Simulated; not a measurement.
**Which arrangement of a defect in fluorite CdF2 is lowest?**

Calculated with an electronic-structure code (density functional theory, PAW, plane waves); no spin–orbit coupling unless a column names it. Supercell F64Cd30Cu2, charge 0, a = 10.767 Å, b = 10.767 Å, c = 10.767 Å, α = 90.00°, β = 90.00°, γ = 90.00°, the single k point (¼, ¼, ¼) without its symmetry partners. All starts hold the same atoms, so total energies compare directly. Each was relaxed with PBEsol in a fixed cell; other functionals are single points on PBEsol atoms.

Starts (places in fractions of the cell):
- start 1: Cu started on a Cd site and Cu started on a Cd site, 6.59 Å apart on the ideal sites at (0.500, 0.500, 0.500; 0.250, 0.250, 0.000)
- start 2: Cu started on a Cd site and Cu started on a Cd site, 5.38 Å apart on the ideal sites at (0.500, 0.500, 0.500; 0.000, 0.500, 0.500)
- start 3: Cu started on a Cd site and Cu started on a Cd site, 3.81 Å apart on the ideal sites at (0.500, 0.500, 0.500; 0.250, 0.250, 0.500)

Q: Which start is likely to end lowest, and by about how much?

A: PBEsol: start 3, by 0.00 eV over the next; r²SCAN: start 3, by 0.02 eV over the next.

```tsv
start	PBEsol energy above the lowest (eV)	r²SCAN energy above the lowest (eV)	moment (μB; PBEsol, r²SCAN)	nearest atoms at the end (Å)
start 1	0.37	0.40	2.0; 2.0	F 1.94, F 1.95, F 1.95, F 1.97
start 2	0.00	0.02	2.0; 2.0	F 1.93, F 1.93, F 1.93, F 1.93
start 3	0.00	0.00	2.0; 2.0	F 1.93, F 1.93, F 1.93, F 1.93
```

The functionals agree on the lowest. The two lowest structures lie within 0.02 eV by r²SCAN, inside the errors of such a cell. In start 2 the two lie half a cell apart, so each meets a partner on both sides.

Nearest atoms count from the first placed atom, else from the first vacant site. Each end is a point of small forces, not tested as a minimum, and a lower structure may exist that no start reached.

Wall times with 96 atoms in the input: r2SCAN single point (3 runs), 7.4 to 8.6 s each; PBEsol relaxation (3 runs), 15 to 18 s each. They ran on one NVIDIA GB200 GPU, with 8 threads of Arm Neoverse V2. Launch command: `dft run in.yaml --threads 8 --pin off --max-ram 118750MiB --runs-dir r --events-out ev --progress --plain --backend cuda --devices 0, --max-vram 170GiB`. This isn't a like-for-like benchmark. The hosts were shared with other jobs. The program was a development build.
